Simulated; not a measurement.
Notes on YGeAu

```
Y Au Ge
1.0
     4.35725    0.00000    0.00000
    -2.17863    3.77350    0.00000
     0.00000    0.00000    7.96893
Y Au Ge
2 2 2
Direct
  0.00000 0.00000 0.00960
  0.00000 0.00000 0.50960
  0.33330 0.66670 0.25000
  0.66660 0.33330 0.75000
  0.33330 0.66670 0.77730
  0.66660 0.33330 0.27730
```

Level: r2SCAN, no spin polarisation; 500 eV; 9×9×5 Γ-centred mesh; fermi-dirac occupations (width 0.1 eV); the program, fixed geometry.

(1) Is the cell too large or too small?

(2) Which atom feels the largest force, and which way?

(3) What do density and ELF say about some of the short contacts?

(4) Is there a gap?

(5) Which element gives electrons and which takes them?

Origin: a known structure type with other elements, at an estimated volume, so it need not be a known compound.

Results:

(1) The pressure is -1.8 GPa (compression positive), so with the atoms held at these fractions the cell would first shrink. The principal stresses -3.1, -1.1, -1.1 GPa differ, so its shape would change too.

(2) The largest is on Au4 (and as large on other atoms): 0.14 eV/Å, components (0.00, 0.00, -0.14). It makes 95° with the line to a nearest neighbour, Ge5 at 2.52 Å.

(3) Au–Ge at 2.52 Å: least valence density 0.47 e/Å³ and ELF 0.41 there. Y–Ge at 3.12 Å: least valence density 0.15 e/Å³ and ELF 0.16 there. Y–Au at 3.16 Å: least valence density 0.16 e/Å³ and ELF 0.13 there. These are pseudo-fields; inside the PAW spheres they differ from the all-electron ones.

(4) It is a metal, with about 1.6 states/eV a cell as the mean within 0.25 eV of the Fermi level, mostly Y d (61 %) and Ge p (17 %).

(5) Bader charges in e: Y +1.82, Ge -0.55, Au -1.28. In the mean Y gives up most and Au takes most.

Timing: the run behind this (6 atoms in its input) needed 2.8 min (wall time) on one thread (processor not recorded). The program was a development build.
